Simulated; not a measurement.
Computed with an electronic-structure code, DFT PBE, scalar-relativistic, plane waves, PAW. Cutoff 420 eV, Γ-centred meshes of about 0.25 Å⁻¹ or finer for metals and 0.3 Å⁻¹ for insulators (2π included), Gaussian smearing. No spin polarisation.

All energies are static (0 K, no zero-point motion).

Compare these two cells of GeSb₂Te₄, each relaxed at this level.

A.

```
CELL_PARAMETERS angstrom
2.15413 1.24369 14.09883
-2.15413 1.24369 14.09883
0.00000 -2.48737 14.09883
ATOMIC_POSITIONS crystal
Ge 0.00000 0.00000 0.00000
Sb 0.42139 0.42139 0.42139
Sb 0.57861 0.57861 0.57861
Te 0.12840 0.12840 0.12840
Te 0.29317 0.29317 0.29317
Te 0.70683 0.70683 0.70683
Te 0.87160 0.87160 0.87160
```

B.

```
CELL_PARAMETERS angstrom
2.14886 1.24064 14.12215
-2.14886 1.24064 14.12215
0.00000 -2.48129 14.12215
ATOMIC_POSITIONS crystal
Ge 0.57125 0.57125 0.57125
Sb 0.42597 0.42597 0.42597
Sb 0.99770 0.99770 0.99770
Te 0.13302 0.13302 0.13302
Te 0.87130 0.87130 0.87130
Te 0.71097 0.71097 0.71097
Te 0.28980 0.28980 0.28980
```

Question: Which arrangement of the elements on these sites is preferred, and by what margin?

Answer: A is lower, by 9 meV/atom. The two share one framework of sites and differ in which element sits where. A has space group R-3m (No. 166), 32.4 Å³/atom and a gap of 0.49 eV on its mesh; B has space group R3m (No. 160), 32.3 Å³/atom and a gap of 0.33 eV. Counting all near atoms (for each partner element, those within 1.25 times its shortest distance or 1.15 times the sum of covalent radii, where it is the nearest in units of that sum or under 1.3; a plus sign parts groups by distance over the sum of covalent radii; a slash parts the counts of unlike sites), A has Ge 6, Sb 6, Te 3/6 and B has Ge 3+3, Sb 6, Te 3/3+3/6. Both come from trial cells of a structure search.

No dispersion correction is applied, so the spacing and binding between layers, chains or molecules are poorly described (R-3m, R3m), and this can change margins and order among such cells. Spin–orbit coupling, which can matter for Sb and Te, is left out. Kohn–Sham gaps at this level usually fall short of measured ones. The missing spin–orbit coupling can work the other way here. Small gaps are read on the mesh alone, and bands can cross between its points. Cells relaxed within their symmetry can be saddle points.

Cost: of two of the runs behind this (PBE cell relaxation; inputs of 7 atoms), the shorter took 4.2 min of wall time and the longer 11 min, on 1 to 4 threads of Intel Xeon at 2.7 GHz. Launch command of the longer: `dft run input.yaml --threads 1 --pin off --max-ram 2560MiB --backend cpu --events-out ev --progress --plain --runs-dir out`. The hosts were shared, and the program was a development build.
